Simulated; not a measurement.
The elements of this relaxed trial crystal are hidden behind letters.

```
lattice vectors (Å)
   3.5562    0.0000    0.0000
   0.0000    3.5562    0.0000
   0.0000    0.0000    3.5562
fractional positions
X 0.5000 0.5000 0.5000
Z 0.0000 0.0000 0.0000
```

Computed with DFT PBE, scalar-relativistic, plane waves, PAW, and for the lanthanide a 4f-in-core norm-conserving potential. Settings of the last relaxation (2-atom cell): 630 eV, 12×12×12 k points, Gaussian smearing of 0.10 eV, no spin polarisation.

- Space group: Pm-3m (No. 221)
- Conventional cell: a = 3.556 Å
- Volume per atom: 22.49 Å³
- Density: 8.41 g/cm³
- Energy over the elements: −0.36 eV/atom
- Gap on the 12×12×12 mesh of the 2-atom cell: 0 eV (a metal)

Energies are uncorrected and count from the elements' standard states at the same level.

Q: X is a lanthanide and Z is a d-block element of period 4. Which elements are they?

A: X = Dy, Z = Zn, so the formula is DyZn, here in the caesium chloride type. Density times volume gives a mean mass of 8.41 × 22.49/1.6605 = 113.9 u per atom, and this set has 113.9 u. Around Dy lie 8 Zn at 3.08 Å and 6 Dy at 3.56 Å; Zn has 8 Dy at 3.08 Å and 6 Zn at 3.56 Å. Other sets within the hints have nearly the same mass, so mass alone doesn't settle it; this one was computed.

A later test with randomly moved atoms came back to the same energy, though modes that don't fit the test's cell weren't probed.

The lanthanide is trivalent by construction, without f bands, f moments or other valences. The reference runs of the other elements, and any phases without the lanthanide, used 420 eV, which shifts energies against them by under 10 meV/atom. The lanthanide's reference is the lowest of its hcp, dhcp and fcc cells.

Time and hardware: of two of the runs behind this (PBE cell relaxation; inputs of 2 atoms), the shorter took 8.3 s of wall time and the longer 28 s, on one thread of Arm Neoverse V1. Launch command: `dft run input.yaml --threads 1 --pin off --max-ram 2816MiB --backend cpu --events-out ev --progress --plain --runs-dir out`. The hosts were shared, and the program was a development build.
